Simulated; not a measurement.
A free-standing 2H monolayer of PbCl2 at its r2SCAN geometry, run at 3 levels of theory. (Calculated; non-magnetic; the phase may be known or hypothetical.)

The LDA input:
```yaml
crystal:
  lattice:
    - [4.1304099681, 0.0, 0.0]
    - [-2.065204984, 3.5770399604, 0.0]
    - [0.0, 0.0, 30.1827040816]
  atoms:
    - { symbol: Pb, position: [0.3333333333, 0.6666666667, 0.2981840188] }
    - { symbol: Cl, position: [0.6666666667, 0.3333333333, 0.3545849349] }
    - { symbol: Cl, position: [0.6666666667, 0.3333333333, 0.2417831027] }
  periodic: [true, true, false]
kpoints:
  mp_grid: { grid: [12, 12, 1] }
  band_path:
    path:
      - [0.0, 0.0, 0.0]
      - [0.5, 0.0, 0.0]
      - [0.3333333333, 0.3333333333, 0.0]
      - [0.0, 0.5, 0.0]
    npoints: 1
hamiltonian:
  xc: lda
scf:
  occupations: { method: fixed }
  n_extra_bands: 4
output:
  forces: true
  stress: true
  eigenvalues: true
```

Main results, then, where recorded, the levels near the gap in eV from the Fermi energy (columns number the bands from 0), one row a point of the path (Γ, M, K, M):
```
Crystal: 3 atoms, lattice volume = 445.939 Å³
Symmetry: 12 space group operations
Space group: P-6m2 (ITA 187)
```
```
Basis set: ecut = 420 eV, 8621 PW (Γ)
Bands: 18, of which v1, the nominal top of the filled ones, is band 14 counted from 1 (13 counted from 0)
k-points: 19 of 144 (time reversal used)
Free energy (F): -13693.218511 eV
Fermi energy:    -7.913933 eV
--- Forces (eV/Å), atoms counted from 1 ---
  atom   1  Pb      0.00000      0.00000      0.00000
  atom   2  Cl      0.00000      0.00000    -0.34649
  atom   3  Cl      0.00000      0.00000      0.34649
--- 2D stress c σ (N/m, compression-positive) ---
       -1.519804       0.000000       0.000000
        0.000000      -1.519804       0.000000
        0.000000       0.000000       0.000000
  P = ½ c Tr σ = -1.5198 N/m
```
```tsv
band_9	band_10	band_11	band_12	band_13	band_14	band_15	band_16
-1.140	-0.928	-0.756	-0.756	-0.574	3.504	5.089	5.089
-2.340	-1.757	-0.931	-0.525	-0.362	3.314	5.028	5.271
-2.327	-2.169	-1.417	-0.489	0.000	3.437	5.250	5.587
-2.340	-1.757	-0.931	-0.525	-0.362	3.314	5.028	5.271
```

LDA gives an indirect gap of 3.31 eV, from K to M; the least direct gap is 3.44 eV at K.

HSE06+SOC. Against the first input these blocks differ (the band path and keys that only write files left aside):
```yaml
kpoints:
  mp_grid: { grid: [6, 6, 1] }
hamiltonian:
  xc: hse06
scf:
  occupations: { method: fixed }
  n_extra_bands: 8
magnetization:
  noncollinear: true
  spin_orbit: true
output:
  eigenvalues: true
```

```
Basis set: ecut = 420 eV, 8621 PW (Γ)
Bands: 36, of which v1, the nominal top of the filled ones, is band 28 counted from 1 (27 counted from 0)
k-points: 7 of 36 (time reversal used)
Exchange kernel: α = 0.2500, screened, ω = 0.2079 Å⁻¹, Wigner–Seitz truncation, v(0) = 1046.8376 eV·Å³, q-mesh 6×6×1
hybrid outer 1: dexx = +7.420e-3 eV, tail = 1.92e-5 eV
hybrid outer 2: dexx = +1.427e-7 eV, tail = 9.28e-8 eV, Δε = 5.39e-3 eV
Free energy (F): -14083.737909 eV
Fermi energy:    -8.371461 eV
```
```tsv
band_18	band_19	band_20	band_21	band_22	band_23	band_24	band_25	band_26	band_27	band_28	band_29	band_30	band_31	band_32	band_33
-1.414	-1.414	-1.235	-1.235	-1.148	-1.148	-1.025	-1.025	-0.669	-0.669	4.028	4.028	5.858	5.858	6.881	6.881
-2.704	-2.704	-2.109	-2.109	-1.266	-1.266	-0.863	-0.863	-0.412	-0.412	4.010	4.010	5.789	5.789	6.825	6.825
-2.865	-2.681	-2.542	-2.447	-1.796	-1.722	-0.834	-0.821	-0.093	0.000	3.859	4.696	5.188	6.814	6.916	7.161
-2.704	-2.704	-2.109	-2.109	-1.266	-1.266	-0.863	-0.863	-0.412	-0.412	4.010	4.010	5.789	5.789	6.825	6.825
```

With HSE06+SOC the gap is 3.86 eV and direct, at K.

Q: In the first input these blocks are replaced (the band path and keys that only write files left aside):
```yaml
kpoints:
  mp_grid: { grid: [6, 6, 1] }
hamiltonian:
  xc: r2scan0
```
What comes out?

A:
```
Basis set: ecut = 500 eV, 11313 PW (Γ)
Bands: 18, of which v1, the nominal top of the filled ones, is band 14 counted from 1 (13 counted from 0)
k-points: 7 of 36 (time reversal used)
Exchange kernel: α = 0.2500, full range, Wigner–Seitz truncation, v(0) = 21744.5797 eV·Å³, q-mesh 6×6×1
hybrid outer 1: dexx = +5.465e-3 eV, tail = 7.93e-6 eV
hybrid outer 2: dexx = +8.466e-8 eV, tail = 5.30e-9 eV, Δε = 3.79e-3 eV, ΔF = 2.84e-3 eV/Å
Free energy (F): -14088.521146 eV
Fermi energy:    -9.059364 eV
--- Forces (eV/Å), atoms counted from 1 ---
  atom   1  Pb      0.00000      0.00000      0.00000
  atom   2  Cl      0.00000      0.00000    -0.09727
  atom   3  Cl      0.00000      0.00000      0.09727
--- 2D stress c σ (N/m, compression-positive) ---
       -0.107222       0.000000       0.000000
        0.000000      -0.107222       0.000000
        0.000000       0.000000       0.000000
  P = ½ c Tr σ = -0.1072 N/m
```
```tsv
band_9	band_10	band_11	band_12	band_13	band_14	band_15	band_16
-1.479	-1.256	-1.068	-1.068	-0.648	5.719	7.292	7.292
-2.712	-2.109	-1.260	-0.845	-0.384	5.255	7.283	7.477
-2.746	-2.514	-1.775	-0.807	0.000	5.366	7.498	7.889
-2.712	-2.109	-1.260	-0.845	-0.384	5.255	7.283	7.477
```
r2SCAN0 gives an indirect gap of 5.26 eV, from K to M; the least direct gap is 5.37 eV at K. The mean stress, -0.1 N/m, is small, and the program warns that its thresholds are loose for a hybrid's stress.

The hybrids run on coarser meshes, which limits their stresses and small splittings of levels.

Totals of different functionals, or with and without spin-orbit coupling, can't be compared.

Only the levels marked +SOC include spin-orbit coupling.

The meshes of the hybrids are coarse, so their gaps aren't converged to the digits shown.

Timing: 6 timed runs behind this (inputs of 3 atoms) took 7.6 to 57 s of wall time each (median 19 s), on 2 threads of AMD EPYC 7R13 (Zen 3), plus one NVIDIA H100 GPU for 4 of the runs. Of these: LDA single point, 7.6 s on 2 threads; r2SCAN relaxation, 13 s on one NVIDIA H100 GPU, with 2 threads; r2SCAN0 single point, 36 s on one NVIDIA H100 GPU, with 2 threads. The times give a sense of scale, and aren't a controlled comparison. The hosts were shared, and the program was a development build.
